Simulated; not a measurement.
Method: DFT PBE, scalar-relativistic, plane waves, PAW. All cells share a 420 eV cutoff and Γ-centred k meshes spaced about 0.3 Å⁻¹ or finer (0.25 for metals, 2π included). No spin polarisation.

Temperature and zero-point effects are left out.

Two relaxed structures of BeSe2:

A.

Space group Ibam (No. 72). a = 4.153 Å, b = 9.118 Å, c = 6.260 Å, α = 90.00°, β = 90.00°, γ = 90.00°
```
atom  site  symmetry       x       y       z
  Be    4a       222  0.5000  0.5000  0.7500
  Se    8j       ..m  0.3192  0.1094  0.0000
```

B.

Space group P4/nmm:1 (No. 129). a = 3.694 Å, b = 3.694 Å, c = 11.472 Å, α = 90.00°, β = 90.00°, γ = 90.00°
```json
{"atom": "Be", "site": "2a", "symmetry": "-4m2", "x": "0.5000", "y": "0.5000", "z": "0.0000"}
{"atom": "Se", "site": "2c", "symmetry": "4mm", "x": "0.5000", "y": "0.0000", "z": "0.8838"}
{"atom": "Se", "site": "2b", "symmetry": "-4m2", "x": "0.5000", "y": "0.5000", "z": "0.5000"}
```

Question: Which would you expect to be lower, and how large is the difference?

Answer: B is lower, by 30 meV/atom. A has space group Ibam (No. 72), 19.8 Å³/atom and a gap of 0.69 eV on its mesh; B has space group P4/nmm (No. 129), 26.1 Å³/atom and no gap. A holds Se–Se pairs (shortest 2.50 Å); B holds Se–Se nets (shortest 2.61 Å). In A, Be is surrounded by 4 Se at 2.28 Å; Se has 2 Be at 2.28 Å and 1 Se at 2.50 Å. In B, around Be lie 4 Se at 2.28 Å and 4 Be at 2.61 Å; Se on a site of symmetry 4mm is surrounded by 4 Be at 2.28 Å; Se on a site of symmetry -4m2 is surrounded by 4 Se at 2.61 Å. Both come from trial cells of a structure search.

Weakly bound directions are ill-defined at this level, which has no dispersion term (Ibam, P4/nmm), and this can change margins and order among such cells. Kohn–Sham gaps at this level usually fall short of measured ones. B has imaginary phonons (to 230i cm⁻¹), so it is a saddle point at this level. With atoms moved at random, A came back.

Wall times, where recorded: PBE cell relaxation (2 runs, 6 atoms), 34 s to 2.1 min each on one thread; PBE phonon run, 6.7 min on 3 threads. They ran on AMD EPYC 7R43 (Zen 3). Launch command of the longest: `dft run input.yaml --threads 3 --pin off --max-ram 7680MiB --backend cpu --events-out ev --progress --plain --runs-dir out`. Each time covers all that its run computed. The hosts were shared with other jobs. The program was a development build.
